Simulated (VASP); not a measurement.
# Sc (P4/mmm) in VASP: notebook

The runs below take Sc through electric field gradients, with PBE.

Program: VASP 6.6.1. These are calculated values, not measurements. Logs are shortened: lines on timing, memory, paths and dates and some standing lists are left out, and cuts for length are marked.

**1. The cell of the first run**

It takes space group P4/mmm (No. 123, tetragonal). Conventional cell: a = 3.058 Å, b = 3.058 Å, c = 2.969 Å, α = 90.00°, β = 90.00°, γ = 90.00°. Around Sc (site symmetry 4/mmm) lie 6 Sc at 2.97 to 3.06 Å.

This isn't the form of Sc at room conditions, which is hcp.

**2. Electric field gradients, PBE (x and y stretched by +3 %, z held, crystal datasets)**

The input, INCAR:

```
  PREC = Accurate
  ENCUT = 520
  EDIFF = 1E-8
  ISMEAR = -1
  SIGMA = 0.05
  LREAL = F
  LASPH = T
  NELM = 100
  ALGO = Fast
  ISIF = 2
  LWAVE = F
  LCHARG = F
  GGA = PE
  LEFG = T
  NBANDS = 12
```

The input, KPOINTS:

```
Automatic mesh
0
Gamma
  12 12 12
```

The input, POSCAR:

```
Sc
1.0
    3.0576497817      0.0000000000      0.0000000000
    0.0000000000      3.0576497817      0.0000000000
    0.0000000000      0.0000000000      2.9685920211
Sc
1
Direct
    0.0000000000      0.0000000000      0.0000000000
```

Potentials or basis: VASP PAW PBE potentials, release 64 (Sc_sv).

Launch:

```sh
$ cat potpaw_PBE.64/Sc_sv/POTCAR > POTCAR
$ mpirun -np 1 vasp_std > vasp.out
```

OUTCAR:

```text
PREC = Accurate
   ENCUT = 520
   EDIFF = 1E-8
   ISMEAR = -1
   LREAL = F
   LASPH = T
   NELM = 100
   ISIF = 2
   GGA = PE

 ion  position               nearest neighbor table
   1  0.000  0.000  0.000-

  LATTYP: Found a simple tetragonal cell.
 ALAT       =     3.0576497817
 C/A-ratio  =     0.9708737864

  Lattice vectors:

 A1 = (   3.0576497817,   0.0000000000,   0.0000000000)
 A2 = (   0.0000000000,   3.0576497817,   0.0000000000)
 A3 = (   0.0000000000,   0.0000000000,   2.9685920211)

Analysis of symmetry for initial positions (statically):
=====================================================================
 Subroutine PRICEL returns:
 Original cell was already a primitive cell.

 Routine SETGRP: Setting up the symmetry group for a
 simple tetragonal supercell.

 Subroutine GETGRP returns: Found 16 space group operations
 (whereof 16 operations were pure point group operations)
 out of a pool of 16 trial point group operations.

The static configuration has the point symmetry D_4h.

Analysis of symmetry for dynamics (positions and initial velocities):
=====================================================================
 Subroutine PRICEL returns:
 Original cell was already a primitive cell.

 Routine SETGRP: Setting up the symmetry group for a
 simple tetragonal supercell.

 Subroutine GETGRP returns: Found 16 space group operations
 (whereof 16 operations were pure point group operations)
 out of a pool of 16 trial point group operations.

The dynamic configuration has the point symmetry D_4h.

 Subroutine INISYM returns: Found 16 space group operations
 (whereof 16 operations are pure point group operations),
 and found     1 'primitive' translations

----------------------------------------------------------------------------------------

                                     Primitive cell

  volume of cell :      27.7540

  direct lattice vectors                    reciprocal lattice vectors
     3.057649782  0.000000000  0.000000000     0.327048574  0.000000000  0.000000000
     0.000000000  3.057649782  0.000000000     0.000000000  0.327048574  0.000000000
     0.000000000  0.000000000  2.968592021     0.000000000  0.000000000  0.336860031

  length of vectors
     3.057649782  3.057649782  2.968592021     0.327048574  0.327048574  0.336860031

  position of ions in fractional coordinates (direct lattice)
     0.000000000  0.000000000  0.000000000

  ion indices of the primitive-cell ions
   primitive index   ion index
                 1           1

----------------------------------------------------------------------------------------

 KPOINTS: Automatic mesh

Automatic generation of k-mesh.
 Grid dimensions read from file:
 generate k-points for:   12   12   12

 Generating k-lattice:

  Cartesian coordinates                     Fractional coordinates (reciprocal lattice)
     0.027254048  0.000000000  0.000000000     0.083333333  0.000000000  0.000000000
     0.000000000  0.027254048  0.000000000     0.000000000  0.083333333  0.000000000
     0.000000000  0.000000000  0.028071669     0.000000000  0.000000000  0.083333333

  Length of vectors
     0.027254048  0.027254048  0.028071669

  Shift w.r.t. Gamma in fractional coordinates (k-lattice)
     0.000000000  0.000000000  0.000000000

 Subroutine IBZKPT returns following result:
 ===========================================

 Found    196 irreducible k-points:

 Following reciprocal coordinates:
            Coordinates               Weight
  0.000000  0.000000  0.000000      1.000000
  0.083333  0.000000  0.000000      4.000000
  0.166667  0.000000  0.000000      4.000000
  0.250000  0.000000  0.000000      4.000000
  0.333333  0.000000  0.000000      4.000000
  0.416667  0.000000  0.000000      4.000000
[... 16 lines left out ...]
  0.333333  0.333333  0.000000      4.000000
  0.416667  0.333333  0.000000      8.000000
 [... further k-points ...]
   k-points           NKPTS =    196   k-points in BZ     NKDIM =    196   number of bands    NBANDS=     12
   number of dos      NEDOS =    301   number of ions     NIONS =      1
   total plane-waves  NPLWV =  13824
   dimension x,y,z NGX =    24 NGY =   24 NGZ =   24
   dimension x,y,z NGXF=    48 NGYF=   48 NGZF=   48
   ions per type =               1
   NGX,Y,Z   is equivalent  to a cutoff of  13.05, 13.05, 13.44 a.u.
   NGXF,Y,Z  is equivalent  to a cutoff of  26.10, 26.10, 26.88 a.u.
 SYSTEM =  unknown system
   PREC   = accura    normal or accurate (medium, high low for compatibility)
   ISTART =      0    job   : 0-new  1-cont  2-samecut
   ICHARG =      2    charge: 1-file 2-atom 10-const
   ISPIN  =      1    spin polarized calculation?
   LNONCOLLINEAR =      F non collinear calculations
   LSORBIT =      F    spin-orbit coupling
   LASPH  =      T    aspherical Exc in radial PAW
   ENCUT  =  520.0 eV  38.22 Ry    6.18 a.u.   5.69  5.69  5.52*2*pi/ulx,y,z
   NELM   =    100;   NELMIN=  2; NELMDL= -5     # of ELM steps
   EDIFF  = 0.1E-07   stopping-criterion for ELM
   LREAL  =      F    real-space projection
   EDIFFG = 0.1E-06   stopping-criterion for IOM
   NSW    =      0    number of steps for IOM
   IBRION =     -1    ionic relax: 0-MD 1-quasi-New 2-CG
   NFREE  =      0    steps in history (QN), initial steepest desc. (CG)
   ISIF   =      2    stress and relaxation
   ISYM   =      2    0-nonsym 1-usesym 2-fastsym
   POTIM  = 0.5000    time-step for ionic-motion
   TEBEG  =    0.0;   TEEND  =   0.0 temperature during run
   PSTRESS=    0.0 pullay stress
   NELECT =      11.0000    total number of electrons
   NUPDOWN=      -1.0000    fix difference up-down
   EMIN   =  10.00;   EMAX   =-10.00  energy-range for DOS
   EFERMI =   0.00;   METHOD = LEGACY
   ISMEAR =    -1;   SIGMA  =   0.05  broadening in eV -4-tet -1-fermi 0-gaus
   EFERMI_NEDOS =   21; number of points for ismear=-14 and -15
   IALGO  =     68    algorithm
   IMIX   =      4    mixing-type and parameters
     AMIX     =   0.40;   BMIX     =  1.00
     AMIX_MAG =   1.60;   BMIX_MAG =  1.00
  volume/ion in A,a.u.               =      27.75       187.29
  Fermi-wavevector in a.u.,A,eV,Ry     =   1.202533  2.272458 19.675194  1.446086
  Thomas-Fermi vector in A             =   2.338312
   LORBIT       =      0    0 simple, 1 ext, 2 COOP (PROOUT), +10 PAW based schemes
   GGA     = PE    functional components
   LHFCALC =     F    Hartree Fock is set to
   AEXX    =    0.0000 exact exchange contribution
   IVDW    =     0    specifies the selected vdW correction
   LEPSILON=     F    determine dielectric tensor
   LRPA    =     F    only Hartree local field effects (RPA)
 non-spin polarized calculation
 RMM-DIIS sequential band-by-band and
  energy-cutoff  :      520.00
  volume of cell :       27.75
 maximum number of plane-waves:       763
 NGX is ok and might be reduce to    24
   NGX = 11   NGY = 11   NGZ = 11

 number of electron      11.0000001 magnetization

 Free energy of the ion-electron system (eV)
  ---------------------------------------------------
  ext. energy  EPLUGINS =         0.00000000
  ---------------------------------------------------
  free energy    TOTEN  =        -5.48436737 eV

  energy without entropy =       -5.45784661  energy(sigma->0) =       -5.47110699

 E-fermi :   3.1189     XC(G=0):  -9.3492

 val. band max:        3.1171030412   @ k =   0.3333   0.0000   0.0833
 cond. band min:       3.1263073522   @ k =   0.5000   0.4167   0.3333
 fundamental gap:      0.0092043110
 Fermi energy:         3.1189043027

 k-point     1 :       0.0000    0.0000    0.0000
  band No.  band energies     occupation
      1     -46.6910      2.00000
      2     -25.1314      2.00000
      3     -25.1314      2.00000
      4     -25.0452      2.00000
      5      -1.7653      2.00000
      6       2.6756      1.99972
      7       2.6849      1.99966
      8       6.5293      0.00000
      9       6.6728      0.00000
     10       6.6728      0.00000
     11      14.4553      0.00000
     12      14.4554      0.00000
[... 331 lines left out ...]
 k-point    24 :       0.4167    0.3333    0.0000
  band No.  band energies     occupation
      1     -46.6180      2.00000
      2     -25.4579      2.00000
      3     -25.3813      2.00000
      4     -24.9915      2.00000
      5       1.6899      2.00000
      6       2.8321      1.99357
      7       4.7540      0.00000
      8       5.5358      0.00000
      9       5.6760      0.00000
     10       5.9186      0.00000
     11       8.6319      0.00000
     12      12.3742      0.00000

 [... further k-points ...]

------------------------ aborting loop because EDIFF is reached ----------------------------------------

  FORCE on cell =-STRESS in cart. coord.  units (eV):
  Direction    XX          YY          ZZ          XY          YZ          ZX
  --------------------------------------------------------------------------------------
  -------------------------------------------------------------------------------------
  Total       -0.3516043     -0.3516043     -0.2757386      0.0000000      0.0000000      0.0000000
  in kB      -20.2973215    -20.2973215    -15.9177663      0.0000000      0.0000000      0.0000000
  external PRESSURE =     -18.8374698 kB  Pullay stress =       0.0000000 kB

 VOLUME and BASIS-vectors are now :
 -----------------------------------------------------------------------------
  energy-cutoff  :      520.00
  volume of cell :       27.75
      direct lattice vectors                 reciprocal lattice vectors
     3.057649782  0.000000000  0.000000000     0.327048574  0.000000000  0.000000000
     0.000000000  3.057649782  0.000000000     0.000000000  0.327048574  0.000000000
     0.000000000  0.000000000  2.968592021     0.000000000  0.000000000  0.336860031

 POSITION                                       TOTAL-FORCE (eV/Angst)
 -----------------------------------------------------------------------------------
      0.00000      0.00000      0.00000         0.000000      0.000000      0.000000
 -----------------------------------------------------------------------------------
    total drift:                                0.000000     -0.000000      0.000000

  FREE ENERGIE OF THE ION-ELECTRON SYSTEM (eV)
  ---------------------------------------------------
  free  energy   TOTEN  =        -5.4843673664 eV

  energy  without entropy=       -5.4578466065  energy(sigma->0) =       -5.47110699

 Electric field gradients (V/A^2)
---------------------------------------------------------------------
 ion       V_xx      V_yy      V_zz      V_xy      V_xz      V_yz
---------------------------------------------------------------------
   1      -1.211    -1.211     2.423     0.000    -0.000     0.000
---------------------------------------------------------------------

 Electric field gradients after diagonalization (V/A^2)
 (convention: |V_zz| > |V_xx| > |V_yy|)
----------------------------------------------------------------------
 ion       V_xx      V_yy      V_zz     asymmetry (V_yy - V_xx)/ V_zz
----------------------------------------------------------------------
   1      -1.211    -1.211     2.423       0.000
----------------------------------------------------------------------

           NMR quadrupolar parameters

 Cq : quadrupolar parameter    Cq=e*Q*V_zz/h
 eta: asymmetry parameters     (V_yy - V_xx)/ V_zz
 Q  : nuclear electric quadrupole moment in mb (millibarn)
----------------------------------------------------------------------
 ion       Cq(MHz)       eta       Q (mb)
----------------------------------------------------------------------
   1       0.006       0.000       1.000
----------------------------------------------------------------------
```

Run time: 50 s. Hardware: 1 thread of Intel Xeon Platinum 8375C at 2.90GHz (Ice Lake), shared host; peak memory 0.18 GiB.

Results:

```yaml
Free_energy: -5.4844 eV
Pressure: -1.9 GPa
Band_gap_on_the_k_mesh: none (metal or under the smearing width)
```

Electric field gradients, principal values (V/Å²):
```
atom     Vxx     Vyy    Vzz
1 Sc  -1.211  -1.211  2.423
```

(Continued in part 2 of 2.)
